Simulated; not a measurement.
**Property card for BaZnF₂**

These are results of DFT PBE, scalar-relativistic, plane waves, PAW, not measurements.

Plane waves to 420 eV, a k mesh through Γ of 10×10×12 on the computed 4-atom cell and Gaussian smearing (0.10 eV); no spin polarisation.

The structure is relaxed at this level of theory with its symmetry kept, and needn't be the ground state of this composition.

```
CELL_PARAMETERS angstrom
4.67595 0.00000 0.00000
0.00000 4.67595 0.00000
0.00000 0.00000 3.61750
ATOMIC_POSITIONS crystal
Ba 0.50000 0.50000 0.50000
Zn 0.00000 0.00000 0.00000
F 0.50000 0.00000 0.00000
F 0.00000 0.50000 0.00000
```

| Property | Result |
| --- | --- |
| Space group | P4/mmm (No. 123) |
| Volume per atom | 19.77 Å³ |
| Formation energy from the elements' standard states (uncorrected) | -2.200 eV/atom |
| Kohn–Sham band gap | none (metal) |
| Density of states at the Fermi level | 0.1 states/eV per cell |
| Bader charge by site (e) | Ba (1 in the cell) 1.56, Zn (1 in the cell) 0.20, F (2 in the cell) -0.88 |

Spin-orbit coupling is left out, which matters for the bands of heavy elements.

Another cell of BaZnF2 relaxed alike, in R-3m, lies 0.34 eV/atom lower, so this cell isn't the stable form at this level.

The cell was found from a structure generator's guess, not taken from experiment.

Wall-clock times with 4 atoms in the input, where recorded: PBE cell relaxation (2 runs), 12 to 67 s each; PBE single point, 67 s. They ran on one thread of Arm Neoverse V1. The times give a sense of scale, and aren't a controlled comparison. The hosts were shared with other jobs. The program was a development build.
